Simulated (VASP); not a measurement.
# SiO₂: relaxation of the cell

SiO₂, P4_32_12 (no. 96), 12 atoms in the cell. PBEsol; PAW potentials Si, O (PBE set).

The cell is changed on purpose: volume scaled by 0.95.

What the run is for: cell; Relaxation passes: 3.

## Input

INCAR.step1:
```
GGA = PS
ISMEAR = 0
SIGMA = 0.03
LWAVE = False
LCHARG = False
NSW = 80
PREC = Accurate
LASPH = True
LREAL = False
ALGO = Normal
EDIFF = 1E-6
NELM = 120
GGA_COMPAT = False
IBRION = 2
ISIF = 3
EDIFFG = -0.002
NELMIN = 4
ENCUT = 840
EFERMI = MIDGAP
KPAR = 8
POTIM = 0.5
```

INCAR.step4, as INCAR.step1 but for:
```
- NSW = 80
- IBRION = 2
- ISIF = 3
- EDIFFG = -0.002
- NELMIN = 4
- POTIM = 0.5
+ ISIF = 2
```

KPOINTS:
```
Automatic mesh
0
Gamma
  6 6 4
  0 0 0
```

POSCAR.step1:
```
SiO2
1.0
    4.8912405112      0.0000000000      0.0000000000
    0.0000000000      4.8912405112      0.0000000000
    0.0000000000      0.0000000000      6.7839026120
Si O
4 8
Direct
    0.8032465600      0.8032465600      0.5000000000
    0.6967534400      0.3032465600      0.2500000000
    0.3032465600      0.6967534400      0.7500000000
    0.1967534400      0.1967534400      0.0000000000
    0.7617576300      0.1103870700      0.4320415600
    0.8896129300      0.2382423700      0.0679584400
    0.1103870700      0.7617576300      0.5679584400
    0.2617576300      0.3896129300      0.8179584400
    0.2382423700      0.8896129300      0.9320415600
    0.7382423700      0.6103870700      0.3179584400
    0.3896129300      0.2617576300      0.1820415600
    0.6103870700      0.7382423700      0.6820415600
```

Commands (each step's output is kept before the next begins):
```
cat potpaw_PBE.64/Si/POTCAR potpaw_PBE.64/O/POTCAR > POTCAR
cp INCAR.step1 INCAR
cp POSCAR.step1 POSCAR
mpirun -np 8 vasp_std > vasp.out
cp CONTCAR POSCAR
mpirun -np 8 vasp_std > vasp.out
cp CONTCAR POSCAR
mpirun -np 8 vasp_std > vasp.out
cp CONTCAR POSCAR
cp INCAR.step4 INCAR
mpirun -np 8 vasp_std > vasp.out
```

## Result

- Volume (A^3): 180.720
- Pressure left (GPa): 0.00
- Ionic steps: 124
- SCF steps in all: 633

Ionic steps, some left out (each pass sets up its plane waves anew for its first cell):

| Pass | Energy (eV) | Largest force (eV/A) | Volume (A^3/atom) | Pressure (GPa) | SCF steps |
|---|---|---|---|---|---|
| 1 | -98.30674 | 0.7903 | 13.5250 | 13.08 | 14 |
| 1 | -98.74263 | 0.0615 | 14.3624 | 0.06 | 5 |
| 1 | -98.74361 | 0.0770 | 14.3702 | 0.25 | 5 |
| 1 | -98.74511 | 0.0478 | 14.4186 | -0.03 | 5 |
| 1 | -98.74576 | 0.1278 | 14.5240 | -0.07 | 6 |
| 1 | -98.74678 | 0.0512 | 14.4983 | -0.02 | 5 |
| 1 | -98.74779 | 0.1021 | 14.5468 | 0.04 | 5 |
| 1 | -98.75132 | 0.0472 | 14.7066 | -0.02 | 6 |
| 1 | -98.75329 | 0.0462 | 14.8350 | -0.15 | 8 |
| 1 | -98.75412 | 0.0401 | 14.8602 | -0.01 | 5 |
| 2 | -98.76903 | 0.0040 | 15.0322 | -0.03 | 5 |
| 2 | -98.76905 | 0.0030 | 15.0361 | 0.02 | 4 |
| 2 | -98.76906 | 0.0029 | 15.0407 | 0.01 | 4 |
| 2 | -98.76906 | 0.0028 | 15.0461 | -0.02 | 4 |
| 2 | -98.76906 | 0.0050 | 15.0487 | -0.01 | 4 |
| 2 | -98.76907 | 0.0007 | 15.0505 | 0.02 | 4 |
| 2 | -98.76907 | 0.0051 | 15.0594 | -0.02 | 5 |
| 2 | -98.76907 | 0.0022 | 15.0581 | -0.01 | 4 |
| 2 | -98.76907 | 0.0019 | 15.0600 | -0.00 | 4 |
| 3 | -98.76972 | 0.0018 | 15.0600 | -0.00 | 14 |

The volume after each pass is 14.9361, 15.0600, 15.0600 A^3/atom.

VASP 6.6.1 took 1831 s on 8 cores (Intel Xeon 6975P-C (Granite Rapids)), a shared host.
